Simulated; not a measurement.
## Guessed and relaxed cells of SiC4

The guess for SiC4 was made by a generator: random cell by space group and Wyckoff sites (P6/mmm, No. 191). The dimensions are guesses.

start.xyz

```xyz
5
Lattice="4.2855 0.0000 0.0000 -2.1428 3.7114 0.0000 0.0000 0.0000 4.8637" Properties=species:S:1:pos:R:3 pbc="T T T"
Si    0.0000    0.0000    0.0000
C     0.0000    2.4742    3.8898
C     0.0000    2.4742    0.9738
C     2.1428    1.2371    0.9738
C     2.1428    1.2371    3.8898
```

Method: DFT PBE, scalar-relativistic, plane waves, PAW. Cutoff 420 eV, Gaussian smearing, Γ-centred meshes. Cell and atoms relax first on a coarse mesh and then on a finer one. In between, the cell is made exact in the group found at 0.06 Å. In metals the finer mesh still leaves noise of several meV/atom or more. The steps can't lower the symmetry of their start. No spin polarisation in the relaxation; trial moments died out in a coarse test.

end.xyz

```xyz
5
Lattice="3.4620 0.0000 0.0000 -1.7310 2.9982 0.0000 0.0000 0.0000 5.5952" Properties=species:S:1:pos:R:3 pbc="T T T"
Si    0.0000    0.0000    0.0000
C     0.0000    1.9988    4.8454
C     0.0000    1.9988    0.7498
C     1.7310    0.9994    0.7498
C     1.7310    0.9994    4.8454
```

The symmetry stays P6/mmm (No. 191). The volume per atom shrinks by 24.9 %, from 15.5 to 11.6 Å³. The shortest distance goes from 1.95 Å (C–C) to 1.50 Å (C–C). The ratio c/a of the conventional cell changes by a factor of 1.42. The energy falls by about 1.2 eV/atom (the start's value is from the coarse mesh).

For SiC4, the volume per atom is 11.6 Å³, the density is 2.2 g/cm³ and the energy over the elements is +2.62 eV/atom. The gap on the 12×12×8 mesh of the 5-atom cell is 0 eV (a metal).

Energies over the elements count from the elements' standard structures at the same level, with no fitted energy shifts. The separate elements lie lower, so it is unstable against them.

The last run used Gaussian smearing of 0.10 eV. No dispersion correction is applied, so the spacing and binding between layers, chains or molecules are poorly described. The reference form of C is held partly by dispersion forces, which this level lacks. Symmetry constrained the relaxation, so the result can be a saddle point. In all, the 3 runs took 2.5 min on 1 thread of Arm Neoverse V1, with other jobs on the host. Another cell of SiC4 relaxed alike, in Pmna, lies 2.05 eV/atom lower, so this cell isn't the stable form at this level.
